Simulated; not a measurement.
## CoSn$_{2}$: vibrational free energy, entropy and heat capacity

Level of theory: DFT PBE, scalar-relativistic, plane waves, PAW. Settings: 420 eV plane-wave cutoff, Γ-centred 10×10×10 mesh, Fermi-Dirac smearing of 0.15 eV. No spin polarisation. Phonons by linear response, acoustic sum rule imposed.

Equilibrium structure at this level:
```cif
data_structure
_symmetry_space_group_name_H-M 'I4/mcm'
_symmetry_Int_Tables_number 140
_cell_length_a 6.3820
_cell_length_b 6.3820
_cell_length_c 5.5000
_cell_angle_alpha 90.000
_cell_angle_beta 90.000
_cell_angle_gamma 90.000
_cell_volume 224.02
loop_
_atom_site_label
_atom_site_type_symbol
_atom_site_symmetry_multiplicity
_atom_site_Wyckoff_symbol
_atom_site_fract_x
_atom_site_fract_y
_atom_site_fract_z
_atom_site_occupancy
Co1 Co 4 a 0.00000 0.00000 0.25000 1
Sn1 Sn 8 h 0.66636 0.83364 0.50000 1
```

It was reached by relaxing an invented guess, and it needn't be the stable form of this composition. In a metal, frequencies and elastic constants depend on the k mesh and the smearing, soft modes and shear constants most. Spin–orbit coupling is left out, which matters for heavy elements. The q mesh is coarse, so values between its points are rough.

Force constants from linear response on a 2×2×2 q mesh, interpolated to a fine mesh.

(1) What is the zero-point energy per atom?

(2) How large are the vibrational entropy and heat capacity at 300 K?

(3) Tabulate them against temperature.

Answers

(1) 22.9 meV.

(2) S = 4.79 k_B and C_V = 2.91 k_B per atom, 97 % of the Dulong–Petit value.

(3)
```tsv
T (K)	F_vib (meV/atom)	S (k_B/atom)	C_V (k_B/atom)
100	17.0	1.83	2.30
200	-7.2	3.63	2.80
300	-43.7	4.79	2.91
400	-88.8	5.63	2.95
500	-140.2	6.29	2.97
600	-196.8	6.83	2.98
700	-257.7	7.29	2.98
800	-322.3	7.69	2.99
900	-390.1	8.04	2.99
1000	-460.8	8.36	2.99
```

Run time: a run of the PBE phonon calculation behind this took 28 min of wall time on 4 threads of Intel Xeon Platinum 8488C (Sapphire Rapids), with a peak memory of 6.5 GiB. Command: `dft run input.yaml --threads 4 --pin off --max-ram 8192MiB --backend cpu --events-out ev --progress --plain --runs-dir out`. The host was shared, so the time is rough. The program was a development build.
